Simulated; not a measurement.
# BaF2 (MoSi2 type): other levels of theory at one geometry

The task here is to estimate one member of a computed series from the others.

Program: an electronic-structure code. Level of theory: DFT at several levels, plane waves, PAW. These are calculated values, not measurements.

1 further run of the same task is left out (it didn't finish). Runs told in other sessions of the task aren't counted.

### The system as given

It takes space group I4/mmm (No. 139, tetragonal). Conventional cell: a = 3.659 Å, b = 3.659 Å, c = 7.770 Å, α = 90.00°, β = 90.00°, γ = 90.00°. Ba (site symmetry 4/mmm) has 10 F at 2.65 to 2.87 Å in its first shell of neighbours. F (site symmetry 4mm) is surrounded by 5 F at 2.48 to 2.95 Å and 5 Ba at 2.65 to 2.87 Å.

Coordinates:

```cif
data_structure
_symmetry_space_group_name_H-M 'P 1'
_symmetry_Int_Tables_number 1
_cell_length_a 4.6679
_cell_length_b 4.6679
_cell_length_c 4.6679
_cell_angle_alpha 133.850
_cell_angle_beta 133.850
_cell_angle_gamma 67.322
_cell_volume 52.02
loop_
_atom_site_label
_atom_site_type_symbol
_atom_site_fract_x
_atom_site_fract_y
_atom_site_fract_z
_atom_site_occupancy
Ba1 Ba 0.00000 0.00000 0.00000 1
F1 F 0.34073 0.34073 0.00000 1
F2 F 0.65927 0.65927 0.00000 1
```

An earlier run at PBE left this cell at 17.339 Å³/atom and 0.01 GPa (14×14×14 mesh), mesh gap 4.33 eV.

Levels to run: PBE+SOC; r²SCAN; PBEsol; LDA; HSE06. Hardware: 2 threads of Arm Neoverse V2, shared host.

Set-up of the first run:

Contents of input.yaml:

```yaml
crystal:
  lattice:
    - [-1.8295023372, 1.8295023372, 3.885210921]
    - [1.8295023372, -1.8295023372, 3.885210921]
    - [1.8295023372, 1.8295023372, -3.885210921]
  atoms:
    - { symbol: Ba, position: [0.0, 0.0, 0.0] }
    - { symbol: F, position: [0.3407267193, 0.3407267193, 0.0] }
    - { symbol: F, position: [0.6592732807, 0.6592732807, 0.0] }
basis:
  ecutwfc: 420
  ecutrho_ratio: 4
kpoints:
  mp_grid: { grid: [14, 14, 14] }
hamiltonian:
  xc: pbe
scf:
  occupations: { method: gaussian, width: 0.05 }
output:
  forces: true
  stress: true
  eigenvalues: true
  populations: true
  dos: { projected: true, de: 0.02 }
  write_density: true
  write_potential: true
  elf: true
  volumetric_format: npy
magnetization:
  noncollinear: true
  spin_orbit: true
```

Started as:

```bash
$ dft run input.yaml --threads 2 --pin off --max-ram 2662MiB --backend cpu --events-out ev --progress --plain --runs-dir out
```

Among the steps run: PBE+SOC; r²SCAN; PBEsol; LDA; HSE06.

One table of the session follows, with a row left open; its other results are not shown here.

| level | gap on the mesh (eV) | pressure (GPa) |
| --- | --- | --- |
| PBE | 4.33 | 0.0 |
| LDA | 4.17 | -7.1 |
| PBEsol | 4.21 | -3.8 |
| PBE+SOC | 4.33 | 0.0 |
| r²SCAN | 4.87 | -2.3 |
| HSE06 | ? | ? |

Estimate the missing values for HSE06.

The run gave: gap on the mesh (eV): 6.21; pressure (GPa): -1.5. In the column «gap on the mesh (eV)» it is the highest.

The pressure runs from -7.1 GPa (LDA) to 0.0 GPa (PBE); a negative pressure means that level wants a smaller cell, a positive one a larger cell. The gap is widest with HSE06 (6.21 eV) and narrowest with LDA (4.17 eV). Total energies of different levels have different zeros and can't be compared.

Caveats from the session: Warnings in the runs' records: stress scf threshold loose, stress exchange threshold loose.

Wall-clock times with 3 atoms in the input: LDA single point, 6.7 s; PBEsol single point, 7 s; r2SCAN single point, 17 s; PBE single point, 29 s; HSE06 single point, 33 s; PBE single point with spin-orbit coupling, 58 s. They ran on 2 threads of Arm Neoverse V2. This isn't a like-for-like benchmark. The machines were shared, so the times are rough. The program was a development build.
